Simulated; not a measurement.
# Structure relaxation of TaBe3

Theory: DFT PBE, scalar-relativistic, plane waves, PAW. Cutoff 420 eV, Γ-centred k mesh, Gaussian smearing, no spin polarisation in the final step.

TaBe3 was placed on the A15 structure type (Pm-3n, No. 223), with Ta in place of Si, Be in place of Cr, at a guessed volume.

```
Ta Be
1.0
     4.39427    0.00000    0.00000
     0.00000    4.39427    0.00000
     0.00000    0.00000    4.39427
Ta Be
2 6
Direct
  0.00000 0.00000 0.00000
  0.50000 0.50000 0.50000
  0.00000 0.50000 0.25000
  0.00000 0.50000 0.75000
  0.25000 0.00000 0.50000
  0.75000 0.00000 0.50000
  0.50000 0.75000 0.00000
  0.50000 0.25000 0.00000
```

Cell and atoms relax at zero pressure; the relaxation can't lower the symmetry of the start. After a coarse first stage the cell is made exact in the group found at 0.06 Å.

Formation energies are uncorrected and refer to the elements' standard structures at the same level.

**Question.** Which crystal results?

**Answer.** It keeps Pm-3n (No. 223). The result has the A15 structure. Conventional cell: a = 4.510 Å. Ta is coordinated by 12 Be at 2.52 Å; Be is coordinated by 2 Be at 2.25 Å, 4 Ta at 2.52 Å and 8 Be at 2.76 Å.

```xyz
8
Lattice="4.5097 0.0000 0.0000 0.0000 4.5097 0.0000 0.0000 0.0000 4.5097" Properties=species:S:1:pos:R:3 pbc="T T T"
Ta    0.0000    0.0000    0.0000
Ta    2.2549    2.2549    2.2549
Be    0.0000    2.2549    1.1274
Be    0.0000    2.2549    3.3823
Be    1.1274    0.0000    2.2549
Be    3.3823    0.0000    2.2549
Be    2.2549    3.3823    0.0000
Be    2.2549    1.1274    0.0000
```

**Question.** What are its volume, energy, density and gap?

**Answer.** The volume per atom is 11.46 Å³. The density is 7.53 g/cm³ and the energy over the elements is 0.52 eV/atom. The gap on the 8×8×8 mesh is 0 eV (a metal).

The final run used a 8×8×8 mesh on its 8-atom cell and 0.10 eV smearing. For metals, differences of a few meV/atom aren't resolved. Spin–orbit coupling is left out. Symmetry constrained the relaxation, so the result can be a saddle point.

Cost: 3 runs of about 0.51 core-minutes in all, on Arm Neoverse V2 (shared hosts).